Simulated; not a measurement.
Level of theory: DFT PBE, scalar-relativistic, plane waves, PAW. Cutoff 420 eV, Γ-centred meshes of about 0.25 Å⁻¹ or finer for metals and 0.3 Å⁻¹ for insulators (2π included), Gaussian smearing. Collinear spin where magnetic atoms keep a moment.

Temperature and zero-point effects are left out.

Two relaxed structures of NaLaMnMoO₆:

A. (ferromagnetic moments up to 3.8 μB)

```
CELL_PARAMETERS angstrom
5.43213 0.00000 0.00000
2.43338 4.93995 0.00000
0.10349 2.66612 5.05559
ATOMIC_POSITIONS crystal
Na 0.69740 0.05972 0.73638
La 0.41072 0.51411 0.00994
Mn 0.92147 0.57866 0.41655
Mo 0.21633 0.97871 0.33337
O 0.56869 0.61375 0.56391
O 0.40995 0.05114 0.05764
O 0.31236 0.21070 0.45135
O 0.04288 0.86047 0.12140
O 0.05836 0.76646 0.60633
O 0.86183 0.36628 0.20313
```

B. (ferromagnetic moments up to 3.9 μB)

```
CELL_PARAMETERS angstrom
4.97779 -2.88146 0.00000
4.97779 2.88146 0.00000
-3.04186 0.00000 4.61045
ATOMIC_POSITIONS crystal
Na 0.00518 0.00518 0.50006
La 0.24693 0.24693 0.21175
Mn 0.74984 0.74984 0.80189
Mo 0.50133 0.50133 0.00278
O 0.69661 0.69661 0.38604
O 0.17150 0.67098 0.12351
O 0.36370 0.80442 0.84646
O 0.80442 0.36370 0.84646
O 0.67098 0.17150 0.12351
O 0.28950 0.28950 0.65754
```

Problem. Which form is favoured at zero pressure, and by what margin per atom?

Solution. A is lower, by 15 meV/atom. A has space group P1 (No. 1), 13.6 Å³/atom and a gap of 0.16 eV on its mesh; B has space group Cm (No. 8), 13.2 Å³/atom and a gap of 0.90 eV. Counting O atoms around La, Mn, Mo and Na (those within 1.25 times the shortest such distance or 1.15 times the sum of covalent radii; a plus sign parts nearer from farther groups), A has Na 5, La 6+1, Mn 5, Mo 6 and B has Na 5+1, La 5, Mn 5, Mo 6. Both come from trial cells of a structure search, whose lowest cell (Cm, 11.6 Å³/atom) lies 78 meV/atom below the lower of the two.

Kohn–Sham gaps at this level usually fall short of measured ones. No Hubbard U is applied to the 3d shell of Mn. Another magnetic order may lie lower. Small gaps are read on the mesh alone, and bands can cross between its points. Cells relaxed within their symmetry can be saddle points. Some candidate types were left out of the draw beforehand, so a known form may be missing.

Timing: 3 of the runs behind this (PBE cell relaxation; inputs of 10 atoms) needed 3.4 to 26 min of wall time each, on 1 to 8 threads of AMD EPYC 9R45 (Zen 5). Launch command of the longest: `dft run input.yaml --threads 1 --pin off --max-ram 2560MiB --backend cpu --events-out ev --progress --plain --runs-dir out`. The hosts were shared with other jobs. The program was a development build.
